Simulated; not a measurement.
**Structure relaxation of NbP₂**

Computed with DFT PBE, scalar-relativistic, plane waves, PAW. Cutoff 420 eV, Γ-centred k mesh, Gaussian smearing, no spin polarisation in the final step.

The start puts NbP₂ on the cubic Laves (C15) structure type (Fd-3m, No. 227), with Nb in place of Mg, P in place of Cu, at a guessed volume.

```xyz
6
Lattice="0.0000 3.6563 3.6563 3.6563 0.0000 3.6563 3.6563 3.6563 0.0000" Properties=species:S:1:pos:R:3 pbc="T T T"
Nb    0.0000    0.0000    0.0000
Nb    1.8281    1.8281    1.8281
P     4.5704    4.5704    4.5704
P     4.5704    2.7422    2.7422
P     2.7422    2.7422    4.5704
P     2.7422    4.5704    2.7422
```

Steps on the 4×4×4 mesh (6 atoms). 4 of 5 steps are shown, and the free energy counts from the last. Trial steps that were taken back and renewals of the plane-wave basis can be among the rows.

```json
{"step": "1", "ΔF (meV/atom)": "67.7", "V (Å³/atom)": "16.29", "P (GPa)": "-11.73"}
{"step": "2", "ΔF (meV/atom)": "2.5", "V (Å³/atom)": "14.31", "P (GPa)": "2.97"}
{"step": "3", "ΔF (meV/atom)": "-0.1", "V (Å³/atom)": "14.67", "P (GPa)": "-0.51"}
{"step": "5", "ΔF (meV/atom)": "0.0", "V (Å³/atom)": "14.61", "P (GPa)": "-0.03"}
```

A final relaxation ran on a 10×10×10 mesh. The relaxed crystal, Fd-3m (No. 227):

```cif
data_structure
_symmetry_space_group_name_H-M 'Fd-3m:1'
_symmetry_Int_Tables_number 227
_cell_length_a 7.0763
_cell_length_b 7.0763
_cell_length_c 7.0763
_cell_angle_alpha 90.000
_cell_angle_beta 90.000
_cell_angle_gamma 90.000
_cell_volume 354.34
loop_
_atom_site_label
_atom_site_type_symbol
_atom_site_symmetry_multiplicity
_atom_site_Wyckoff_symbol
_atom_site_fract_x
_atom_site_fract_y
_atom_site_fract_z
_atom_site_occupancy
Nb1 Nb 8 b 0.00000 0.00000 0.50000 1
P1 P 16 c 0.12500 0.12500 0.12500 1
```

```yaml
Volume_per_atom: 14.76 Å³
Density: 5.81 g/cm³
Energy_over_the_elements: 0.32 eV/atom
Gap_on_the_10×10×10_mesh: 0 eV (a metal)
```

The zero of energy is the elements' standard structures at the same level; no fitted shifts are applied.

The final run used a 10×10×10 mesh on its 6-atom cell and 0.10 eV smearing. The k mesh leaves about 4 meV/atom of noise in metals.

A structure relaxed within its symmetry needn't be a true minimum.

Time and hardware: 5 timed runs behind this needed 0.84 to 11 s of wall time each (median 4.8 s), on one thread of Intel Xeon 6975P-C (Granite Rapids), where recorded. For example: PBE single point, 0.84 s; PBE cell relaxation (2 runs), 4.3 to 11 s each. Launch command of the longest: `dft run input.yaml --threads 1 --pin off --max-ram 2560MiB --backend cpu --events-out ev --progress --plain --runs-dir out`. This isn't a like-for-like benchmark. Some hosts were shared, and the program was a development build.
